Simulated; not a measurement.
The calculation used DFT PBE, scalar-relativistic, plane waves, PAW. All cells share a 420 eV cutoff and Γ-centred k meshes spaced at most about 0.3 Å⁻¹ (about 0.25 or finer for metals, 2π included). No spin polarisation in the final relaxations.

Temperature and zero-point effects are left out.

Two forms of Ti3SiN4 were relaxed alike.

A.

```
Ti Si N
1.0
     2.99166    0.00000    0.00000
     0.00000    8.30137    0.00000
     0.00000    0.00000    3.05701
Ti Si N
3 1 4
Direct
  0.50000 0.26064 0.00267
  0.00000 0.50000 0.50522
  0.50000 0.73936 0.00267
  0.00000 0.00000 0.39267
  0.50000 0.50000 0.00347
  0.00000 0.78094 0.51160
  0.50000 0.00000 0.07006
  0.00000 0.21906 0.51160
```

B.

```
Ti Si N
1.0
     4.24720    0.00000    0.00000
     0.00000    4.24720    0.00000
     0.00000    0.00000    4.24720
Ti Si N
3 1 4
Cartesian
  2.1236 0.0000 2.1236
  2.1236 2.1236 0.0000
  0.0000 2.1236 2.1236
  0.0000 0.0000 0.0000
  0.0000 2.1236 0.0000
  2.1236 2.1236 2.1236
  0.0000 0.0000 2.1236
  2.1236 0.0000 0.0000
```

Question: Which form is favoured at zero pressure, and by what margin per atom?

Answer: A is lower, by 147 meV/atom. A has Ti and Si ordered on rock salt sites, space group Pmm2 (No. 25), 9.5 Å³/atom and no gap on its mesh; B has Ti and Si ordered on rock salt sites, space group Pm-3m (No. 221), 9.6 Å³/atom and no gap. Counting N atoms around Si and Ti (those within 1.25 times the shortest such distance or 1.15 times the sum of covalent radii), A has Ti 6, Si 4 and B has Ti 6, Si 6. In A, Ti on a site of symmetry m has 1 N at 1.99 Å, 5 N at 2.15–2.19 Å, 2 Si at 2.89 Å and 8 Ti at 2.92–3.06 Å; around Si lie 4 N at 1.79–1.85 Å, 2 N at 2.55 Å and 4 Ti at 2.89 Å; N on a site of symmetry mm2 is surrounded by 2 Ti at 1.99 Å and 4 Ti at 2.13–2.14 Å; 3 more sites not described. In B, Ti is surrounded by 6 N at 2.12 Å; Si is surrounded by 6 N at 2.12 Å; N on a site of symmetry 4/mmm is surrounded by 2 Si at 2.12 Å and 4 Ti at 2.12 Å; 1 more site not described. Both come from invented guesses.

Cells relaxed within their symmetry can be saddle points.

Cost: of two of the runs behind this (PBE cell relaxation; inputs of 8 atoms), the shorter took 22 s of wall time and the longer 2.2 min, on one thread of Intel Xeon 6975P-C (Granite Rapids). Launch command: `dft run input.yaml --threads 1 --pin off --max-ram 2560MiB --backend cpu --events-out ev --progress --plain --runs-dir out`. The hosts were shared with other jobs. The program was a development build.
